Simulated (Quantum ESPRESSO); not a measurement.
# H on top sites of RuAl(110): a series in the coverage, part 3 of 10

What law, if any, do the results for H on top sites of RuAl(110) follow against the coverage?

Quantum ESPRESSO 7.5; plane-wave DFT, PBE, GBRV ultrasoft pseudopotentials.

So far. Step 2 (Relaxing cell and ions of the reference):  The last row is no step: it is a fresh SCF in the final cell with a new plane-wave basis, -0 meV from the row before. Step 4 (Relaxation with pw.x of the reference): The relaxation lowers the energy by 1 meV an atom.

The structure was built from a prototype and need not be the compound's stable phase.

### Step 5. Relaxation with pw.x, 0 ML

What the set-up leaves free in this member is relaxed.

System of this step: RuAl(110), 3 layers, 1 sites a cell. The cell holds 6 atoms: 3 Ru and 3 Al. Cell: a = 3.004 Å, b = 4.247 Å, c = 18.307 Å, α = 90.0°, β = 90.0°, γ = 90.0°. It derives from RuAl. Vacuum lies along c.

Input file m0.relax.in:

```
&control
  prefix = 'm0.relax'
  outdir = './out'
  pseudo_dir = './pseudo'
  nstep = 70
  forc_conv_thr = 0.0015
  calculation = 'relax'
/
&system
  ibrav = 0
  nat = 6
  ntyp = 2
  ecutwfc = 40
  ecutrho = 200
  occupations = 'smearing'
  smearing = 'mv'
  degauss = 0.02
/
&electrons
  conv_thr = 1e-07
  mixing_beta = 0.3
  electron_maxstep = 120
  mixing_mode = 'local-TF'
/
&ions
/
ATOMIC_SPECIES
  Ru  101.0700  ru_pbe_v1.2.uspp.F.UPF
  Al  26.9815  al_pbe_v1.uspp.F.UPF
CELL_PARAMETERS angstrom
  3.00398291400000 0.00000000000000 0.00000000000000
  0.00000000000000 4.24680729700000 0.00000000000000
  0.00000000000000 0.00000000000000 18.30742513426320
ATOMIC_POSITIONS crystal
  Ru  0.000000000000 0.000000000000 0.384014074457
  Al  0.500000000000 0.500000000000 0.384014074457
  Ru  0.000000000000 0.500000000000 0.500000000000 0 0 0
  Al  0.500000000000 0.000000000000 0.500000000000 0 0 0
  Ru  0.000000000000 0.000000000000 0.615985925543
  Al  0.500000000000 0.500000000000 0.615985925543
K_POINTS automatic
  8 5 1 0 0 0
```

Started as:

```
$ OMP_NUM_THREADS=1 mpirun -n 16 pw.x -nk 2 -in m0.relax.in > m0.relax.out
```

Output:

```text
[banner, memory and clock lines left out]
Program PWSCF v.7.5 starts

          URL

     Message from routine setup:
     using ibrav=0 with symmetry is DISCOURAGED, use correct ibrav instead

     bravais-lattice index     =            0
     lattice parameter (alat)  =       5.6767  a.u.
     unit-cell volume          =    1576.1004 (a.u.)^3
     number of atoms/cell      =            6
     number of atomic types    =            2
     number of electrons       =        57.00
     number of Kohn-Sham states=           35
     kinetic-energy cutoff     =      40.0000  Ry
     charge density cutoff     =     200.0000  Ry
     scf convergence threshold =      1.0E-07
     mixing beta               =       0.3000
     number of iterations used =            8  local-TF  mixing
     energy convergence thresh.=      1.0E-04
     force convergence thresh. =      1.5E-03
     Exchange-correlation= SLA  PW   PBE  PBE
                           (   1   4   3   4   0   0   0)
     nstep                     =           70

     celldm(1)=   5.676705  celldm(2)=   0.000000  celldm(3)=   0.000000
     celldm(4)=   0.000000  celldm(5)=   0.000000  celldm(6)=   0.000000

     crystal axes: (cart. coord. in units of alat)
               a(1) = (   1.000000   0.000000   0.000000 )
               a(2) = (   0.000000   1.413726   0.000000 )
               a(3) = (   0.000000   0.000000   6.094384 )

     reciprocal axes: (cart. coord. in units 2 pi/alat)
               b(1) = (  1.000000  0.000000  0.000000 )
               b(2) = (  0.000000  0.707351  0.000000 )
               b(3) = (  0.000000  0.000000  0.164085 )

     PseudoPot. # 1 for Ru read from file:
     ./pseudo/ru_pbe_v1.2.uspp.F.UPF
     Pseudo is Ultrasoft + core correction, Zval = 16.0
     Generated by new atomic code, or converted to UPF format
     Using radial grid of  967 points,  6 beta functions with:
                l(1) =   0
                l(2) =   0
                l(3) =   1
                l(4) =   1
                l(5) =   2
                l(6) =   2
     Q(r) pseudized with  8 coefficients,  rinner =    1.300   1.300   1.300
                                                       1.300   1.300

     PseudoPot. # 2 for Al read from file:
     ./pseudo/al_pbe_v1.uspp.F.UPF
     Pseudo is Ultrasoft + core correction, Zval =  3.0
     Generated by new atomic code, or converted to UPF format
     Using radial grid of  893 points,  3 beta functions with:
                l(1) =   0
                l(2) =   1
                l(3) =   2
     Q(r) pseudized with  8 coefficients,  rinner =    0.900   0.900   0.900
                                                       0.900   0.900

     atomic species   valence    mass     pseudopotential
     Ru               16.00   101.07000     Ru( 1.00)
     Al                3.00    26.98150     Al( 1.00)

      8 Sym. Ops., with inversion, found

   Cartesian axes

     site n.     atom                  positions (alat units)
         1        Ru     tau(   1) = (   0.0000000   0.0000000   2.3403292  )
         2        Al     tau(   2) = (   0.5000000   0.7068628   2.3403292  )
         3        Ru     tau(   3) = (   0.0000000   0.7068628   3.0471920  )
         4        Al     tau(   4) = (   0.5000000   0.0000000   3.0471920  )
         5        Ru     tau(   5) = (   0.0000000   0.0000000   3.7540547  )
         6        Al     tau(   6) = (   0.5000000   0.7068628   3.7540547  )

     number of k points=    15  Marzari-Vanderbilt smearing, width (Ry)=  0.0200
                       cart. coord. in units 2pi/alat
        k(    1) = (   0.0000000   0.0000000   0.0000000), wk =   0.0500000
        k(    2) = (   0.0000000   0.1414702   0.0000000), wk =   0.1000000
        k(    3) = (   0.0000000   0.2829404   0.0000000), wk =   0.1000000
        k(    4) = (   0.1250000   0.0000000   0.0000000), wk =   0.1000000
        k(    5) = (   0.1250000   0.1414702   0.0000000), wk =   0.2000000
        k(    6) = (   0.1250000   0.2829404   0.0000000), wk =   0.2000000
        k(    7) = (   0.2500000   0.0000000   0.0000000), wk =   0.1000000
        k(    8) = (   0.2500000   0.1414702   0.0000000), wk =   0.2000000
        k(    9) = (   0.2500000   0.2829404   0.0000000), wk =   0.2000000
        k(   10) = (   0.3750000   0.0000000   0.0000000), wk =   0.1000000
        k(   11) = (   0.3750000   0.1414702   0.0000000), wk =   0.2000000
        k(   12) = (   0.3750000   0.2829404   0.0000000), wk =   0.2000000
        k(   13) = (  -0.5000000   0.0000000   0.0000000), wk =   0.0500000
        k(   14) = (  -0.5000000   0.1414702   0.0000000), wk =   0.1000000
        k(   15) = (  -0.5000000   0.2829404   0.0000000), wk =   0.1000000

     Dense  grid:    75167 G-vectors     FFT dimensions: (  25,  40, 160)

     Smooth grid:    53873 G-vectors     FFT dimensions: (  24,  36, 144)

     Initial potential from superposition of free atoms

     starting charge      53.9926, renormalised to      57.0000

     negative rho (up, down):  2.362E-01 0.000E+00
     Starting wfcs are   51 randomized atomic wfcs

     per-process dynamical memory:    18.6 Mb

     Self-consistent Calculation

     iteration #  1     ecut=    40.00 Ry     beta= 0.30
     Davidson diagonalization with overlap
     ethr =  1.00E-02,  avg # of iterations =  2.5

     negative rho (up, down):  2.267E-01 0.000E+00

     total energy              =    -603.35527513 Ry
     estimated scf accuracy    <       7.42466504 Ry

     iteration #  2     ecut=    40.00 Ry     beta= 0.30
     Davidson diagonalization with overlap
     ethr =  1.00E-02,  avg # of iterations =  1.0

     negative rho (up, down):  2.184E-01 0.000E+00

     total energy              =    -602.13282971 Ry
     estimated scf accuracy    <       3.12343018 Ry

     iteration #  3     ecut=    40.00 Ry     beta= 0.30
     Davidson diagonalization with overlap
     ethr =  5.48E-03,  avg # of iterations =  2.1

     negative rho (up, down):  2.266E-01 0.000E+00

     total energy              =    -602.77221092 Ry
     estimated scf accuracy    <       0.51086108 Ry

     iteration #  4     ecut=    40.00 Ry     beta= 0.30
     Davidson diagonalization with overlap
     ethr =  8.96E-04,  avg # of iterations =  2.1

     negative rho (up, down):  2.265E-01 0.000E+00

     total energy              =    -602.98593686 Ry
     estimated scf accuracy    <       0.46484830 Ry

     iteration #  5     ecut=    40.00 Ry     beta= 0.30
     Davidson diagonalization with overlap
     ethr =  8.16E-04,  avg # of iterations =  1.0

     negative rho (up, down):  2.290E-01 0.000E+00

[...]
-39.1298 -39.1134 -39.0979 -39.0970  -6.3387  -4.4531  -3.2436  -0.9313
    -0.6389  -0.3533  -0.3402   0.3065   1.3074   1.4749   1.5748   1.5878
     2.0093   2.2430   2.2839   2.4372   2.5322   2.6354   2.7503   2.9280
     5.6281   6.7839   7.2460

          k = 0.0000 0.1415 0.0000 (  6732 PWs)   bands (ev):

   -69.3469 -69.1348 -69.1344 -39.4349 -39.4061 -39.2872 -39.1760 -39.1709
   -39.1196 -39.1187 -39.0978 -39.0973  -5.9719  -4.1000  -3.0314  -1.3847
    -0.9543  -0.5090  -0.1968   0.3490   1.0505   1.4171   1.4529   1.4529
     1.6035   2.1264   2.1889   2.3136   2.7603   2.7846   2.8159   2.9650
     4.9726   6.2325   7.0935

          k = 0.0000 0.2829 0.0000 (  6768 PWs)   bands (ev):

   -69.3465 -69.1347 -69.1347 -39.4432 -39.4094 -39.2866 -39.1801 -39.1599
   -39.1307 -39.1089 -39.0978 -39.0977  -4.9472  -3.5368  -3.1287  -1.8585
    -1.4940  -0.4802   0.0146   0.0193   0.4668   1.1799   1.2850   1.2880
     1.3480   1.3545   2.0294   2.4479   2.7849   2.9322   3.1080   3.1715
     5.3009   5.4199   6.7277

          k = 0.1250 0.0000 0.0000 (  6703 PWs)   bands (ev):

   -69.3450 -69.1327 -69.1321 -39.4263 -39.4010 -39.3164 -39.1814 -39.1588
   -39.1269 -39.1254 -39.1245 -39.1106  -6.0575  -4.2202  -3.0667  -0.7292
    -0.5660  -0.1993  -0.0626  -0.0601   0.7982   1.3014   1.3535   1.5240
     1.5251   2.2224   2.2276   2.2591   2.5623   2.9036   3.0687   3.8918
     6.2050   7.0135   7.5130

          k = 0.1250 0.1415 0.0000 (  6730 PWs)   bands (ev):

   -69.3448 -69.1327 -69.1323 -39.4317 -39.4029 -39.3159 -39.1732 -39.1682
   -39.1254 -39.1248 -39.1168 -39.1159  -5.7013  -3.8846  -2.8910  -1.1326
    -0.8441  -0.4175  -0.0709   0.4255   0.7208   0.7389   1.1887   1.5999
     1.6126   2.0359   2.2475   2.3124   2.3818   2.7216   3.2795   3.7146
     5.2163   6.5256   7.3278

          k = 0.1250 0.2829 0.0000 (  6761 PWs)   bands (ev):

   -69.3444 -69.1327 -69.1326 -39.4399 -39.4061 -39.3152 -39.1774 -39.1574
   -39.1277 -39.1253 -39.1252 -39.1062  -4.7124  -3.3955  -2.9842  -1.7078
    -1.2238  -0.2398   0.1353   0.1649   0.5081   0.7565   1.0383   1.2228
     1.4353   1.5557   1.9984   2.0246   2.4790   2.5696   3.4188   3.6353
     5.3726   5.7221   7.1065

          k = 0.2500 0.0000 0.0000 (  6717 PWs)   bands (ev):

   -69.3399 -69.1277 -69.1271 -39.4188 -39.3933 -39.3853 -39.1916 -39.1906
   -39.1744 -39.1526 -39.1198 -39.1039  -5.2592  -3.5992  -2.5798  -0.8432
    -0.6581  -0.5065  -0.4047   0.6737   0.6983   0.9596   1.1500   1.3540
     1.6464   1.6652   1.7301   2.4256   2.8850   3.1347   4.1789   5.4250
     6.1982   7.5116   7.5835

          k = 0.2500 0.1415 0.0000 (  6713 PWs)   bands (ev):

   -69.3396 -69.1277 -69.1273 -39.4241 -39.3952 -39.3847 -39.1915 -39.1909
   -39.1665 -39.1617 -39.1100 -39.1090  -4.9432  -3.3451  -2.5307  -0.9820
    -0.6699  -0.4815  -0.2763   0.4500   0.6188   1.0215   1.0245   1.2820
     1.6978   1.7561   1.7656   2.2476   2.4952   3.3121   3.9970   4.8165
     5.7459   6.3652   7.5473

          k = 0.2500 0.2829 0.0000 (  6732 PWs)   bands (ev):

   -69.3392 -69.1276 -69.1276 -39.4320 -39.3983 -39.3838 -39.1914 -39.1914
   -39.1707 -39.1510 -39.1205 -39.0995  -4.1009  -3.0640  -2.7848  -1.2301
    -0.5767  -0.0536   0.1285   0.2865   0.7854   0.8064   0.9980   1.1071
     1.3933   1.6472   1.7026   1.9979   2.0246   2.2968   3.7787   4.2646
     5.4898   6.3452   7.8464

          k = 0.3750 0.0000 0.0000 (  6748 PWs)   bands (ev):

   -69.3347 -69.1227 -69.1221 -39.4537 -39.4113 -39.3857 -39.2572 -39.2558
   -39.1679 -39.1463 -39.1128 -39.0972  -4.0727  -2.8532  -1.9407  -1.4461
    -1.3848  -0.9447  -0.3676   0.2752   0.6234   0.7214   0.8037   1.5806
     1.9187   2.0513   2.5748   2.7621   3.2681   3.4959   5.1239   5.2499
     6.2682   6.7180   6.9873

          k = 0.3750 0.1415 0.0000 (  6717 PWs)   bands (ev):

   -69.3345 -69.1227 -69.1223 -39.4529 -39.4164 -39.3874 -39.2570 -39.2562
   -39.1600 -39.1552 -39.1031 -39.1022  -3.8592  -2.8099  -2.1840  -1.2844
    -1.1033  -0.7068  -0.4481   0.3824   0.5662   1.0380   1.2423   1.3221
     1.8522   1.9059   2.3619   2.6695   2.7737   3.8683   4.7987   5.1631
     5.1781   6.4541   7.0054

          k = 0.3750 0.2829 0.0000 (  6726 PWs)   bands (ev):

   -69.3341 -69.1226 -69.1226 -39.4518 -39.4241 -39.3904 -39.2569 -39.2568
   -39.1643 -39.1448 -39.1133 -39.0927  -3.4276  -2.7812  -2.6550  -0.6893
    -0.5876  -0.4209   0.1406   0.4364   0.9234   0.9425   1.2942   1.5715
     1.6049   1.7988   1.9016   2.1156   2.3934   2.7178   3.9322   4.6141
     5.1284   6.4417   6.7397

          k =-0.5000 0.0000 0.0000 (  6760 PWs)   bands (ev):

   -69.3326 -69.1206 -69.1200 -39.4818 -39.4082 -39.3825 -39.2842 -39.2827
   -39.1651 -39.1438 -39.1099 -39.0944  -2.8663  -2.4991  -2.4980  -1.6622
    -1.5331  -1.0206  -0.4513   0.2421   0.3619   0.3909   0.6263   1.6167
     2.0485   2.3860   2.6254   3.3160   3.4899   4.5190   4.8256   5.2069
     5.8550   6.8625   6.9298

          k =-0.5000 0.1415 0.0000 (  6730 PWs)   bands (ev):

   -69.3323 -69.1206 -69.1202 -39.4810 -39.4132 -39.3842 -39.2840 -39.2832
   -39.1573 -39.1526 -39.1003 -39.0993  -3.0002  -2.6241  -2.1035  -1.9343
    -1.2106  -0.6637  -0.4998   0.3550   0.5145   0.7920   1.2816   1.3284
     1.9810   2.2270   2.4194   2.8914   3.6625   4.2215   4.7225   4.8155
     5.1619   6.7558   7.1836

          k =-0.5000 0.2829 0.0000 (  6736 PWs)   bands (ev):

   -69.3319 -69.1205 -69.1205 -39.4797 -39.4208 -39.3871 -39.2839 -39.2837
   -39.1616 -39.1422 -39.1104 -39.0900  -3.1752  -2.8200  -2.3005  -1.1123
    -0.5286  -0.2491  -0.0005   0.7698   0.8004   0.9672   1.0870   1.6216
     1.8491   2.2278   2.2389   2.4810   2.7773   3.5382   3.8118   4.4604
     4.5601   6.1908   6.3028

     the Fermi energy is     2.5983 ev

!    total energy              =    -602.91329340 Ry
     estimated scf accuracy    <          1.0E-10 Ry
     smearing contrib. (-TS)   =       0.00266162 Ry
     internal energy E=F+TS    =    -602.91595502 Ry

     The total energy is F=E-TS. E is the sum of the following terms:
     one-electron contribution =   -2525.61591049 Ry
     hartree contribution      =    1266.26593597 Ry
     xc contribution           =     -90.84328542 Ry
     ewald contribution        =     747.27730492 Ry

     convergence has been achieved in  11 iterations

     negative rho (up, down):  2.282E-01 0.000E+00

     Forces acting on atoms (cartesian axes, Ry/au):

     atom    1 type  1   force =     0.00000000    0.00000000   -0.00035971
     atom    2 type  2   force =     0.00000000    0.00000000    0.00091084
     atom    3 type  1   force =     0.00000000    0.00000000    0.00000000
     atom    4 type  2   force =     0.00000000    0.00000000    0.00000000
     atom    5 type  1   force =     0.00000000    0.00000000    0.00035971
     atom    6 type  2   force =     0.00000000    0.00000000   -0.00091084

     Total force =     0.001385     Total SCF correction =     0.000007
     Energy error            =      4.2E-06 Ry
     Gradient error          =      9.1E-04 Ry/Bohr

     bfgs converged in   6 scf cycles and   5 bfgs steps
     (criteria: energy <  1.0E-04 Ry, force <  1.5E-03 Ry/Bohr)

     End of BFGS Geometry Optimization

     Final energy             =    -602.9132934012 Ry

     File ./out/m0.relax.bfgs deleted, as requested
Begin final coordinates

ATOMIC_POSITIONS (crystal)
Ru               0.0000000000        0.0000000000        0.3862057591
Al               0.5000000000        0.5000000000        0.3847919308
Ru               0.0000000000        0.5000000000        0.5000000000    0   0   0
Al               0.5000000000        0.0000000000        0.5000000000    0   0   0
Ru               0.0000000000        0.0000000000        0.6137942409
Al               0.5000000000        0.5000000000        0.6152080692
End final coordinates

     XML data file, charge density, pseudopotentials, collected wavefunctions

                                        0.00s GPU  (    2141 calls)
```

Elapsed: 47 s, on 16 MPI ranks of Arm Neoverse V1, shared host; peak memory 1.1 GiB.

Step by step:

```csv
step,energy less that of the first step (eV),largest force (eV/Å)
1,0.0000,0.3003
2,-0.0037,0.2551
3,-0.0072,0.2055
4,-0.0110,0.1258
5,-0.0135,0.0297
6,-0.0135,0.0234
```

The atoms that moved most (Å):

| atom | dx | dy | dz | length |
| --- | --- | --- | --- | --- |
| Ru1 | 0.000 | 0.000 | 0.040 | 0.040 |
| Ru5 | 0.000 | 0.000 | -0.040 | 0.040 |
| Al2 | 0.000 | 0.000 | 0.014 | 0.014 |
| Al6 | 0.000 | 0.000 | -0.014 | 0.014 |

Final coordinates:

```cif
data_structure
_symmetry_space_group_name_H-M 'P 1'
_symmetry_Int_Tables_number 1
_cell_length_a 3.0040
_cell_length_b 4.2468
_cell_length_c 18.3074
_cell_angle_alpha 90.000
_cell_angle_beta 90.000
_cell_angle_gamma 90.000
_cell_volume 233.55
loop_
_atom_site_label
_atom_site_type_symbol
_atom_site_fract_x
_atom_site_fract_y
_atom_site_fract_z
_atom_site_occupancy
Ru1 Ru 0.00000 0.00000 0.38621 1
Al2 Al 0.50000 0.50000 0.38479 1
Ru3 Ru 0.00000 0.50000 0.50000 1
Al4 Al 0.50000 0.00000 0.50000 1
Ru5 Ru 0.00000 0.00000 0.61379 1
Al6 Al 0.50000 0.50000 0.61521 1
```

The relaxation lowers the energy by 2 meV an atom. On the free atoms the largest force ends at 0.023 eV/Å.

This step gave:

* free energy: -8203.0532 eV
* Fermi energy: 2.598 eV

(Continued in part 4 of 10.)

[Logs are printed without paths, hosts, clocks, repeated set-up lines and the standing remarks that a program may print on its own settings, such as how far it seeks lower states.]

[Hosts, paths, dates, database ids (printed as entryN), source tags and the programs' standing remarks are cut or masked in the printed files.]

[Maps of the electrostatic potential energy from the unnamed code leave out the sawtooth potential of an applied field or a dipole correction, so their vacuum need not be flat; planar profiles and work functions include it.]
